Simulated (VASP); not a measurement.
# Settings for CoSi: density of states

CoSi, Pm-3m (no. 221), 2 atoms in the cell. LDA, DFT+U; PAW potentials Co, Si (LDA set). VASP 6.6.1.

Wanted: density of states by 0.5 eV bins within 20 %; centre of the states within 12 eV below the valence top within 0.1 eV; states at the Fermi level within 20 %.

What the run is for: density of states.

Caution: the series after EDIFF ran at its loose choice, so their scatter is partly unfinished convergence.

Centre of the states within 12 eV below the valence top: counted from the Fermi level.

POSCAR:
```
CoSi
1.0
    2.7813340000      0.0000000000      0.0000000000
    0.0000000000      2.7813340000      0.0000000000
    0.0000000000      0.0000000000      2.7813340000
Co Si
1 1
Direct
    0.0000000000      0.0000000000      0.0000000000
    0.5000000000      0.5000000000      0.5000000000
```

The series start from Plane-wave cutoff (eV): 310; k-point mesh: 13 × 13 × 13; Energy points (NEDOS): 2001; Occupations for the DOS: ISMEAR=-5; Electronic threshold (eV): 1e-6; Precision mode (PREC): Accurate. Each series keeps the choices made before it, and each single choice may use up half of a tolerance. Times cover all steps of a run.

## Plane-wave cutoff (eV)

| Plane-wave cutoff (eV) | Density of states by 0.5 eV bins, largest deviation against the largest value | Centre of the states within 12 eV below the valence top (eV) | States at the Fermi level (states/eV/atom) | Time (s) |
|---|---|---|---|---|
| 220 | 18 % | -4.88 | 0.2341 | 24 |
| 270 | 5 % | -4.84 | 0.232 | 32 |
| 310 | 4.3 % | -4.85 | 0.2218 | 29 |
| 350 | 2.3 % | -4.86 | 0.2237 | 57 |
| 430 | 0.52 % | -4.86 | 0.2334 | 83 |
| 540 (reference) | 0 % | -4.86 | 0.2329 | 83 |

Chosen: 270, the loosest value from which every tighter one stays within half of the tolerance.

## k-point mesh

| k-point mesh | Density of states by 0.5 eV bins, largest deviation against the largest value | Centre of the states within 12 eV below the valence top (eV) | States at the Fermi level (states/eV/atom) | Time (s) |
|---|---|---|---|---|
| 6 × 6 × 6 | 35 % | -4.94 | 0.1837 | 22 |
| 7 × 7 × 7 | 40 % | -4.93 | 0.2736 | 21 |
| 9 × 9 × 9 | 6.9 % | -4.83 | 0.1555 | 23 |
| 11 × 11 × 11 | 6.3 % | -4.85 | 0.2065 | 32 |
| 13 × 13 × 13 | 6.6 % | -4.84 | 0.232 | 32 |
| 16 × 16 × 16 | 3.8 % | -4.83 | 0.1968 | 49 |
| 19 × 19 × 19 | 2.4 % | -4.82 | 0.1888 | 61 |
| 23 × 23 × 23 | 0.43 % | -4.82 | 0.2012 | 81 |
| 29 × 29 × 29 (reference) | 0 % | -4.82 | 0.1945 | 131 |

Chosen: 16 × 16 × 16.

## Energy points (NEDOS)

| Energy points (NEDOS) | Density of states by 0.5 eV bins, largest deviation against the largest value | Centre of the states within 12 eV below the valence top (eV) | States at the Fermi level (states/eV/atom) | Time (s) |
|---|---|---|---|---|
| 301 | 18 % | -4.83 | 0.1948 | 43 |
| 501 | 6.8 % | -4.84 | 0.1948 | 47 |
| 1001 | 0.94 % | -4.83 | 0.196 | 44 |
| 2001 | 0.24 % | -4.83 | 0.1968 | 49 |
| 4001 (reference) | 0 % | -4.83 | 0.1973 | 48 |

Chosen: 501.

## Occupations for the DOS

| Occupations for the DOS | Density of states by 0.5 eV bins, largest deviation against the largest value | Centre of the states within 12 eV below the valence top (eV) | States at the Fermi level (states/eV/atom) | Time (s) |
|---|---|---|---|---|
| ISMEAR=-5 | 0 % | -4.84 | 0.1948 | 47 |
| ISMEAR=-4 | 0 % | -4.84 | 0.1948 | 46 |
| ISMEAR=0 SIGMA=0.05 | 12 % | -4.79 | 0.217 | 42 |
| ISMEAR=0 SIGMA=0.1 | 11 % | -4.79 | 0.2061 | 35 |
| ISMEAR=-15 SIGMA=0.025 | 0.14 % | -4.84 | 0.1948 | 47 |
| ISMEAR=1 SIGMA=0.1 | 12 % | -4.79 | 0.2086 | 38 |

Chosen: ISMEAR=-5; no other choice that stays within half of the tolerance saves 30 % of the time.

## Electronic threshold (eV)

| Electronic threshold (eV) | Density of states by 0.5 eV bins, largest deviation against the largest value | Centre of the states within 12 eV below the valence top (eV) | States at the Fermi level (states/eV/atom) |
|---|---|---|---|
| 0.001 | 5.2 % | -4.84 | 0.1942 |
| 0.0001 | 3.2 % | -4.84 | 0.1945 |
| 1e-5 | 0.15 % | -4.84 | 0.1947 |
| 1e-6 (reference) | 0 % | -4.84 | 0.1948 |

Chosen: 0.001.

## Precision mode (PREC)

| Precision mode (PREC) | Density of states by 0.5 eV bins, largest deviation against the largest value | Centre of the states within 12 eV below the valence top (eV) | States at the Fermi level (states/eV/atom) |
|---|---|---|---|
| Normal | 0.016 % | -4.84 | 0.1942 |
| Accurate (reference) | 0 % | -4.84 | 0.1942 |

Chosen: Normal.

## All choices together

| Input | Density of states by 0.5 eV bins, largest deviation against the largest value | Centre of the states within 12 eV below the valence top (eV) | States at the Fermi level (states/eV/atom) |
|---|---|---|---|
| the program's defaults in the DOS step but for cutoff and precision (naive) | 64 % | -4.43 | 0.6913 |
| chosen settings | 6 % | -4.84 | 0.1942 |
| reference settings throughout | 0 % | -4.83 | 0.2057 |

The tolerance is met.

## The input

INCAR.step1:
```
SYSTEM = CoSi
GGA      = CA             ! functional
ISPIN    = 2              ! spin polarisation
MAGMOM   = 2 0            ! initial moments
LORBIT   = 11             ! projections on sites
LDAU     = .True.         ! DFT+U
LDAUTYPE = 2            
LDAUL    = 2 -1           ! shell
LDAUU    = 6 0            ! U, eV
LDAUJ    = 0 0          
ISMEAR   = 1              ! smearing method
SIGMA    = 0.1            ! smearing width, eV
LWAVE    = .False.        ! write WAVECAR
LCHARG   = .True.         ! write CHGCAR
NBANDS   = 28             ! bands
PREC     = Normal         ! precision mode
LASPH    = .True.         ! aspherical terms in the spheres
LREAL    = .False.        ! projectors in reciprocal space
ALGO     = Normal         ! electronic algorithm
EDIFF    = 0.001          ! SCF threshold, eV
NELM     = 200            ! most SCF steps
GGA_COMPAT= .False.      
ENCUT    = 270            ! plane-wave cutoff, eV
LMAXMIX  = 4              ! l up to which the mixer works
```

INCAR.step2, as INCAR.step1 but for:
```
- ISMEAR = 1
- SIGMA = 0.1
- LCHARG = .True.
+ ISMEAR = -5
+ LCHARG = .False.
+ NEDOS = 501
+ EMIN = -4.2517
+ EMAX = 20.7483
+ ICHARG = 11
```

KPOINTS.step1:
```
k-points
0
Gamma
  11 11 11
```

KPOINTS.step2:
```
Automatic mesh
0
Gamma
  16 16 16
  0 0 0
```

Commands (each step's output is kept before the next begins):
```
cat potpaw_LDA.64/Co/POTCAR potpaw_LDA.64/Si/POTCAR > POTCAR
cp INCAR.step1 INCAR
cp KPOINTS.step1 KPOINTS
mpirun -np 1 vasp_std > vasp.out
cp INCAR.step2 INCAR
cp KPOINTS.step2 KPOINTS
mpirun -np 1 vasp_std > vasp.out
```

Limits: The window of 12 eV cuts through a band, so the centre of the states depends on that edge.

The chosen input took VASP 6.6.1 28 s on 1 core (Intel Xeon Platinum 8259CL @ 2.50GHz (Skylake/Cascade Lake)), a shared host.

## An input that fails: tetrahedra on too few k points

VASP's message: IBZKPT: tetrahedron method fails for NKPT<4. NKPT = 1.

k mesh: 13 × 13 × 13 becomes 1 × 1 × 1.

Changes against the starting input:
```
(step 2)
- NELM = 200
+ NELM = 64
```
